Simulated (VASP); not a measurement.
# TePb (Fm-3m) in VASP: notebook

The runs below take TePb through single point, with r2SCAN.

Everything below comes from runs of VASP 6.6.1. Logs are shortened: lines on timing, memory, paths and dates and some standing lists are left out, and cuts for length are marked.

**Measured values to compare with.**

A printed reference work, monograph reports, for a bulk crystal of TePb at 4.2 K: band gap 0.19 eV (direct).

The runs below are set against these values where they give the same quantity.

**1. The cell of the first run**

The structure is cubic, space group Fm-3m (No. 225). Conventional cell: a = 6.536 Å, b = 6.536 Å, c = 6.536 Å, α = 90.00°, β = 90.00°, γ = 90.00°. Within 4.3 Å of Te (site symmetry m-3m) lie 6 Pb at 3.27 Å. Within 4.3 Å of Pb (site symmetry m-3m) lie 6 Te at 3.27 Å.

**2. Single point, r2SCAN**

The input, POSCAR:

```
TePb
1.0
    0.0000000000      3.2679082930      3.2679082930
    3.2679082930      0.0000000000      3.2679082930
    3.2679082930      3.2679082930      0.0000000000
Te Pb
1 1
Direct
    0.5000000000      0.5000000000      0.5000000000
    0.0000000000      0.0000000000      0.0000000000
```

The input, INCAR.step1:

```
SYSTEM = TePb
ALGO     = Normal         ! electronic algorithm
EDIFF    = 1E-5           ! SCF threshold, eV
ENCUT    = 550            ! plane-wave cutoff, eV
GGA      = PE             ! functional
GGA_COMPAT= .False.      
ISMEAR   = 0              ! smearing method
LASPH    = .True.         ! aspherical terms in the spheres
LCHARG   = .False.        ! write CHGCAR
LREAL    = .False.        ! projectors in reciprocal space
LWAVE    = .True.         ! write WAVECAR
NBANDS   = 17             ! bands
NELM     = 120            ! most SCF steps
PREC     = Accurate       ! precision mode
SIGMA    = 0.01           ! smearing width, eV
```

The input, INCAR.step2:

```
SYSTEM = TePb
ALGO     = Normal         ! electronic algorithm
EDIFF    = 1E-6           ! SCF threshold, eV
ENCUT    = 550            ! plane-wave cutoff, eV
GGA_COMPAT= .False.      
ISIF     = 2              ! what is computed and relaxed
ISMEAR   = 0              ! smearing method
ISTART   = 1            
LASPH    = .True.         ! aspherical terms in the spheres
LCHARG   = .True.         ! write CHGCAR
LELF     = .True.         ! ELF
LMIXTAU  = .True.       
LREAL    = .False.        ! projectors in reciprocal space
LVHAR    = .True.       
LWAVE    = .False.        ! write WAVECAR
METAGGA  = R2SCAN         ! meta-GGA
NBANDS   = 17             ! bands
NELM     = 120            ! most SCF steps
PREC     = Accurate       ! precision mode
SIGMA    = 0.01           ! smearing width, eV
```

The input, KPOINTS:

```
k-points
0
Gamma
  6 6 6
  0 0 0
```

Potentials or basis: VASP PAW PBE potentials, release 64 (Te, Pb_d).

On the command line:

```
$ cat potpaw_PBE.64/Te/POTCAR potpaw_PBE.64/Pb_d/POTCAR > POTCAR
$ cp INCAR.step1 INCAR
$ mpirun -np 1 vasp_std > vasp.out
$ cp INCAR.step2 INCAR
$ mpirun -np 1 vasp_std > vasp.out
```

OUTCAR:

```text
SYSTEM = TePb
   EDIFF = 1E-6
   ENCUT = 550
   ISIF = 2
   ISMEAR = 0
   ISTART = 1
   LASPH = .True.
   LREAL = .False.
   METAGGA = R2SCAN
   NELM = 120
   PREC = Accurate

 ion  position               nearest neighbor table
   1  0.500  0.500  0.500-   2 3.27   2 3.27   2 3.27   2 3.27   2 3.27   2 3.27
   2  0.000  0.000  0.000-   1 3.27   1 3.27   1 3.27   1 3.27   1 3.27   1 3.27

  LATTYP: Found a face centered cubic cell.
 ALAT       =     6.5358165860

  Lattice vectors:

 A1 = (   0.0000000000,   3.2679082930,   3.2679082930)
 A2 = (   3.2679082930,   0.0000000000,   3.2679082930)
 A3 = (   3.2679082930,   3.2679082930,   0.0000000000)

Analysis of symmetry for initial positions (statically):
=====================================================================
 Subroutine PRICEL returns:
 Original cell was already a primitive cell.

 Routine SETGRP: Setting up the symmetry group for a
 face centered cubic supercell.

 Subroutine GETGRP returns: Found 48 space group operations
 (whereof 48 operations were pure point group operations)
 out of a pool of 48 trial point group operations.

The static configuration has the point symmetry O_h .

Analysis of symmetry for dynamics (positions and initial velocities):
=====================================================================
 Subroutine PRICEL returns:
 Original cell was already a primitive cell.

 Routine SETGRP: Setting up the symmetry group for a
 face centered cubic supercell.

 Subroutine GETGRP returns: Found 48 space group operations
 (whereof 48 operations were pure point group operations)
 out of a pool of 48 trial point group operations.

The dynamic configuration has the point symmetry O_h .

 Subroutine INISYM returns: Found 48 space group operations
 (whereof 48 operations are pure point group operations),
 and found     1 'primitive' translations

----------------------------------------------------------------------------------------

                                     Primitive cell

  volume of cell :      69.7975

  direct lattice vectors                    reciprocal lattice vectors
     0.000000000  3.267908293  3.267908293    -0.153003070  0.153003070  0.153003070
     3.267908293  0.000000000  3.267908293     0.153003070 -0.153003070  0.153003070
     3.267908293  3.267908293  0.000000000     0.153003070  0.153003070 -0.153003070

  length of vectors
     4.621520229  4.621520229  4.621520229     0.265009090  0.265009090  0.265009090

  position of ions in fractional coordinates (direct lattice)
     0.500000000  0.500000000  0.500000000
     0.000000000  0.000000000  0.000000000

  ion indices of the primitive-cell ions
   primitive index   ion index
                 1           1
                 2           2

----------------------------------------------------------------------------------------

 KPOINTS: k-points

Automatic generation of k-mesh.
 Grid dimensions read from file:
 generate k-points for:    6    6    6

 Generating k-lattice:

  Cartesian coordinates                     Fractional coordinates (reciprocal lattice)
    -0.025500512  0.025500512  0.025500512     0.166666667  0.000000000  0.000000000
     0.025500512 -0.025500512  0.025500512     0.000000000  0.166666667  0.000000000
     0.025500512  0.025500512 -0.025500512     0.000000000  0.000000000  0.166666667

  Length of vectors
     0.044168182  0.044168182  0.044168182

  Shift w.r.t. Gamma in fractional coordinates (k-lattice)
     0.000000000  0.000000000  0.000000000

 Subroutine IBZKPT returns following result:
 ===========================================

 Found     16 irreducible k-points:

 Following reciprocal coordinates:
            Coordinates               Weight
  0.000000  0.000000  0.000000      1.000000
  0.166667  0.000000  0.000000      8.000000
  0.333333  0.000000  0.000000      8.000000
  0.500000  0.000000  0.000000      4.000000
  0.166667  0.166667  0.000000      6.000000
  0.333333  0.166667  0.000000     24.000000
[... 8 lines left out ...]
 -0.333333  0.333333  0.166667     24.000000
 -0.333333  0.500000  0.166667     12.000000
   k-points           NKPTS =     16   k-points in BZ     NKDIM =     16   number of bands    NBANDS=     17
   number of dos      NEDOS =    301   number of ions     NIONS =      2
   total plane-waves  NPLWV =  46656
   dimension x,y,z NGX =    36 NGY =   36 NGZ =   36
   dimension x,y,z NGXF=    72 NGYF=   72 NGZF=   72
   ions per type =               1   1
   NGX,Y,Z   is equivalent  to a cutoff of  12.95, 12.95, 12.95 a.u.
   NGXF,Y,Z  is equivalent  to a cutoff of  25.90, 25.90, 25.90 a.u.
 SYSTEM =  TePb
   PREC   = accura    normal or accurate (medium, high low for compatibility)
   ISTART =      1    job   : 0-new  1-cont  2-samecut
   ICHARG =      0    charge: 1-file 2-atom 10-const
   ISPIN  =      1    spin polarized calculation?
   LNONCOLLINEAR =      F non collinear calculations
   LSORBIT =      F    spin-orbit coupling
   LASPH  =      T    aspherical Exc in radial PAW
   ENCUT  =  550.0 eV  40.42 Ry    6.36 a.u.   8.84  8.84  8.84*2*pi/ulx,y,z
   NELM   =    120;   NELMIN=  2; NELMDL=  0     # of ELM steps
   EDIFF  = 0.1E-05   stopping-criterion for ELM
   LREAL  =      F    real-space projection
   EDIFFG = 0.1E-04   stopping-criterion for IOM
   NSW    =      0    number of steps for IOM
   IBRION =     -1    ionic relax: 0-MD 1-quasi-New 2-CG
   NFREE  =      0    steps in history (QN), initial steepest desc. (CG)
   ISIF   =      2    stress and relaxation
   ISYM   =      2    0-nonsym 1-usesym 2-fastsym
   POTIM  = 0.5000    time-step for ionic-motion
   TEBEG  =    0.0;   TEEND  =   0.0 temperature during run
   PSTRESS=    0.0 pullay stress
   NELECT =      20.0000    total number of electrons
   NUPDOWN=      -1.0000    fix difference up-down
   EMIN   =  10.00;   EMAX   =-10.00  energy-range for DOS
   EFERMI =   0.00;   METHOD = LEGACY
   ISMEAR =     0;   SIGMA  =   0.01  broadening in eV -4-tet -1-fermi 0-gaus
   EFERMI_NEDOS =   21; number of points for ismear=-14 and -15
   IALGO  =     38    algorithm
   IMIX   =      4    mixing-type and parameters
     AMIX     =   0.40;   BMIX     =  1.00
     AMIX_MAG =   1.60;   BMIX_MAG =  1.00
  volume/ion in A,a.u.               =      34.90       235.51
  Fermi-wavevector in a.u.,A,eV,Ry     =   1.079290  2.039563 15.848987  1.164868
  Thomas-Fermi vector in A             =   2.215252
   LORBIT       =      0    0 simple, 1 ext, 2 COOP (PROOUT), +10 PAW based schemes
   METAGGA = R2SCAN    functional components
   LHFCALC =     F    Hartree Fock is set to
   AEXX    =    0.0000 exact exchange contribution
   IVDW    =     0    specifies the selected vdW correction
   LEPSILON=     F    determine dielectric tensor
   LRPA    =     F    only Hartree local field effects (RPA)
 non-spin polarized calculation
 Gauss-broadening in eV      SIGMA  =   0.01
  energy-cutoff  :      550.00
  volume of cell :       69.80
 maximum number of plane-waves:      2085
   NGX = 17   NGY = 17   NGZ = 17

 number of electron      20.0000002 magnetization

 Free energy of the ion-electron system (eV)
  ---------------------------------------------------
  ext. energy  EPLUGINS =         0.00000000
  ---------------------------------------------------
  free energy    TOTEN  =       -82.70647080 eV

  energy without entropy =      -82.70647080  energy(sigma->0) =      -82.70647080

 E-fermi :   5.1136     XC(G=0):  -9.6525

 val. band max:        5.0658463477   @ k =   0.5000   0.0000   0.0000
 cond. band min:       6.1594481819   @ k =   0.5000   0.0000   0.0000
 fundamental gap:      1.0936018342
 Fermi energy:         5.1135586003

 k-point     1 :       0.0000    0.0000    0.0000
  band No.  band energies     occupation
      1     -12.2497      2.00000
      2     -12.2497      2.00000
      3     -12.2406      2.00000
      4     -12.2406      2.00000
      5     -12.2406      2.00000
      6      -7.1539      2.00000
[... 9 lines left out ...]
     16      11.3337      0.00000
     17      13.0060      0.00000

 k-point     2 :       0.1667    0.0000    0.0000
  band No.  band energies     occupation
      1     -12.2528      2.00000
      2     -12.2528      2.00000
      3     -12.2399      2.00000
      4     -12.2372      2.00000
      5     -12.2372      2.00000
      6      -6.9172      2.00000
[... 9 lines left out ...]
     16      11.8440      0.00000
     17      14.5723      0.00000

 k-point     3 :       0.3333    0.0000    0.0000
  band No.  band energies     occupation
      1     -12.2600      2.00000
      2     -12.2600      2.00000
      3     -12.2388      2.00000
      4     -12.2295      2.00000
      5     -12.2295      2.00000
      6      -6.2741      2.00000
[... 9 lines left out ...]
     16      13.2196      0.00000
     17      16.4857      0.00000

 k-point     4 :       0.5000    0.0000    0.0000
  band No.  band energies     occupation
      1     -12.2637      2.00000
      2     -12.2637      2.00000
      3     -12.2383      2.00000
      4     -12.2255      2.00000
      5     -12.2255      2.00000
      6      -5.7323      2.00000
[... 9 lines left out ...]
     16      14.7838      0.00000
     17      14.7838      0.00000

 k-point     5 :       0.1667    0.1667    0.0000
  band No.  band energies     occupation
      1     -12.2604      2.00000
      2     -12.2473      2.00000
      3     -12.2427      2.00000
      4     -12.2352      2.00000
      5     -12.2352      2.00000
      6      -6.8396      2.00000
[... 9 lines left out ...]
     16      12.6645      0.00000
     17      13.5585      0.00000

 k-point     6 :       0.3333    0.1667    0.0000
  band No.  band energies     occupation
      1     -12.2707      2.00000
      2     -12.2502      2.00000
      3     -12.2419      2.00000
      4     -12.2304      2.00000
      5     -12.2280      2.00000
      6      -6.3361      2.00000
[... 9 lines left out ...]
     16      14.0153      0.00000
     17      15.2121      0.00000
[... 121 lines left out ...]
 k-point    13 :       0.5000    0.5000    0.0000
  band No.  band energies     occupation
      1     -12.3076      2.00000
      2     -12.2489      2.00000
      3     -12.2399      2.00000
      4     -12.2180      2.00000
      5     -12.2180      2.00000
      6      -5.4960      2.00000
[... 9 lines left out ...]
     16      16.5061      0.00000
     17      16.5875      0.00000

 k-point    14 :       0.5000    0.3333    0.1667
  band No.  band energies     occupation
      1     -12.2807      2.00000
      2     -12.2518      2.00000
      3     -12.2403      2.00000
      4     -12.2272      2.00000
      5     -12.2242      2.00000
      6      -5.8151      2.00000
[... 9 lines left out ...]
     16      14.6338      0.00000
     17      15.1540      0.00000

 k-point    15 :      -0.3333    0.3333    0.1667
  band No.  band energies     occupation
      1     -12.2837      2.00000
      2     -12.2545      2.00000
      3     -12.2342      2.00000
      4     -12.2322      2.00000
      5     -12.2210      2.00000
      6      -5.4463      2.00000
[... 9 lines left out ...]
     16      15.8127      0.00000
     17      16.1236      0.00000

 k-point    16 :      -0.3333    0.5000    0.1667
  band No.  band energies     occupation
      1     -12.2957      2.00000
      2     -12.2480      2.00000
      3     -12.2415      2.00000
      4     -12.2261      2.00000
      5     -12.2180      2.00000
      6      -5.3835      2.00000
[... 9 lines left out ...]
     16      16.2240      0.00000
     17      17.0911      0.00000

------------------------ aborting loop because EDIFF is reached ----------------------------------------

  FORCE on cell =-STRESS in cart. coord.  units (eV):
  Direction    XX          YY          ZZ          XY          YZ          ZX
  --------------------------------------------------------------------------------------
  -------------------------------------------------------------------------------------
  Total       -0.0052315     -0.0052315     -0.0052315      0.0000000     -0.0000000     -0.0000000
  in kB       -0.1200882     -0.1200882     -0.1200882      0.0000000     -0.0000000     -0.0000000
  external PRESSURE =      -0.1200882 kB  Pullay stress =       0.0000000 kB

 VOLUME and BASIS-vectors are now :
 -----------------------------------------------------------------------------
  energy-cutoff  :      550.00
  volume of cell :       69.80
      direct lattice vectors                 reciprocal lattice vectors
     0.000000000  3.267908293  3.267908293    -0.153003070  0.153003070  0.153003070
     3.267908293  0.000000000  3.267908293     0.153003070 -0.153003070  0.153003070
     3.267908293  3.267908293  0.000000000     0.153003070  0.153003070 -0.153003070

 POSITION                                       TOTAL-FORCE (eV/Angst)
 -----------------------------------------------------------------------------------
      3.26791      3.26791      3.26791        -0.000000     -0.000000     -0.000000
      0.00000      0.00000      0.00000         0.000000      0.000000      0.000000
 -----------------------------------------------------------------------------------
    total drift:                               -0.000000      0.000000      0.000000

  FREE ENERGIE OF THE ION-ELECTRON SYSTEM (eV)
  ---------------------------------------------------
  free  energy   TOTEN  =       -82.7064707955 eV

  energy  without entropy=      -82.7064707955  energy(sigma->0) =      -82.70647080
```

Wall time 87 s (1 thread of Intel Xeon 8481C, shared host); peak memory 0.22 GiB.

What came out:

| Quantity | Value |
| --- | --- |
| Free energy | -82.7065 eV |
| Pressure | 0.0 GPa |
| Band gap on the k mesh | 1.09 eV |

Levels at points of the mesh, in eV from the valence-band top:
| k point | band 7 | band 8 | band 9 | band 10 | band 11 | band 12 | band 13 | band 14 |
| --- | --- | --- | --- | --- | --- | --- | --- | --- |
| (0.00, 0.00, 0.00) | -5.72 | -1.35 | -1.35 | -1.35 | 4.32 | 4.32 | 4.32 | 6.27 |
| (0.50, 0.00, 0.00) | -8.71 | -0.90 | -0.90 | 0.00 | 1.09 | 1.51 | 1.51 | 8.91 |
| (0.50, 0.50, 0.00) | -7.44 | -4.41 | -2.76 | -2.76 | 3.74 | 5.71 | 5.71 | 6.97 |

Caveat: the PAW data sets were made with another functional, which shifts forces and pressure a little; spin-orbit coupling is left out, which moves the levels of the heavy elements. A k mesh can miss the band edges.

(Part 1 of 2 ends here.)
